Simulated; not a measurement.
Method: DFT PBE, scalar-relativistic, plane waves, PAW. Cutoff 420 eV, Γ-centred meshes of about 0.25 Å⁻¹ or finer for metals and 0.3 Å⁻¹ for insulators (2π included), Gaussian smearing. No spin polarisation.

These are static total energies at zero pressure.

Two forms of Sn4C were relaxed alike.

1. Space group I-43m (No. 217), cubic, a = 6.407 Å. Sn has 1 C at 2.21 Å, 6 Sn at 3.33 Å, 1 C at 3.34 Å and 3 Sn at 3.61 Å; around C lie 4 Sn at 2.21 Å.

2. Space group P-43m (No. 215), cubic, a = 5.030 Å. Sn is surrounded by 1 C at 2.19 Å and 12 Sn at 3.53–3.58 Å; C has 4 Sn at 2.19 Å.

**Question.** Which is lower in energy, and by how much?

**Answer.** Cell 2 is lower, by 13 meV/atom. Cell 1 has space group I-43m (No. 217), 26.3 Å³/atom and no gap on its mesh; cell 2 has space group P-43m (No. 215), 25.5 Å³/atom and no gap. The denser one is the lower, and pressure would at first widen the difference. Even the lower one lies +0.64 eV/atom against the reference forms of the elements (uncorrected), so neither is stable at this level. Both come from trial cells of a structure search, whose lowest cell (P-3m1, 22.8 Å³/atom) lies 88 meV/atom below the lower of the two.

For metals, differences of a few meV/atom aren't resolved. Cells relaxed within their symmetry can be saddle points. Some types were kept out of the candidates beforehand, so the set may lack a known form.

Timing: 3 of the runs behind this (PBE cell relaxation; inputs of 5 atoms) needed 45 to 92 s of wall time each, on one thread of Arm Neoverse V2. Launch command: `dft run input.yaml --threads 1 --pin off --max-ram 2560MiB --backend cpu --events-out ev --progress --plain --runs-dir out`. The hosts were shared, and the program was a development build.
